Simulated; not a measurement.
A relaxed cell of MgCl2 is given with its symmetry left out. The cell was found from a structure generator's guess, not taken from experiment.

Level of theory: DFT PBE, scalar-relativistic, plane waves, PAW. Cutoff 420 eV, Γ-centred mesh, Gaussian smearing, no spin polarisation.

```
Mg Cl
1.0
     7.34588    0.00000    0.00000
     0.00000    7.34588    0.00000
     0.00000    0.00000   11.77582
Mg Cl
4 8
Direct
  0.50000 0.00000 0.00000
  0.00000 0.50000 0.50000
  0.00000 0.00000 0.25000
  0.00000 0.00000 0.75000
  0.27427 0.00000 0.14698
  0.72573 0.00000 0.14698
  0.27427 0.00000 0.85302
  0.72573 0.00000 0.85302
  0.00000 0.27427 0.35302
  0.00000 0.72573 0.35302
  0.00000 0.27427 0.64698
  0.00000 0.72573 0.64698
```

The zero of energy is the elements' standard structures at the same level (Cl₂ as a molecule); no fitted shifts are applied.

(1) What space group does it have?

(2) How far does it lie from the elements in energy?

(3) Is it a metal?

(4) From what recipe could a structure generator have reached it?

## Answers

(1) P4_2/mmc (No. 131). Conventional cell: a = 7.346 Å, c = 11.776 Å. Mg on a site of symmetry mmm is surrounded by 4 Cl at 2.40 Å; Mg on a site of symmetry -4m2 has 4 Cl at 2.35 Å; around Cl lie 2 Mg at 2.35–2.40 Å.

(2) −1.667 eV/atom. Whether it is stable depends on the other phases of the system, which aren't compared here.

(3) No, the gap on the 4×4×2 mesh is 4.16 eV.

(4) One such recipe: 4-connected net, bridging atoms on its edges, bridges bent (P4_2/mmc, No. 131). Other recipes can lead to the same cell.

The last run used a 4×4×2 mesh (in the run's order of axes) for its 12-atom cell and Gaussian smearing of 0.02 eV. Kohn–Sham gaps at this level usually fall short of measured ones. Symmetry constrained the relaxation, so the result can be a saddle point.

Wall times with 12 atoms in the input, where recorded: PBE single point, 19 s; PBE cell relaxation (2 runs), 1.9 to 2.4 min each. They ran on one thread of Intel Xeon. Launch command: `dft run input.yaml --threads 1 --pin off --max-ram 2560MiB --backend cpu --events-out ev --progress --plain --runs-dir out`. Each time covers all that its run computed. The hosts were shared, so the times are rough. The program was a development build.
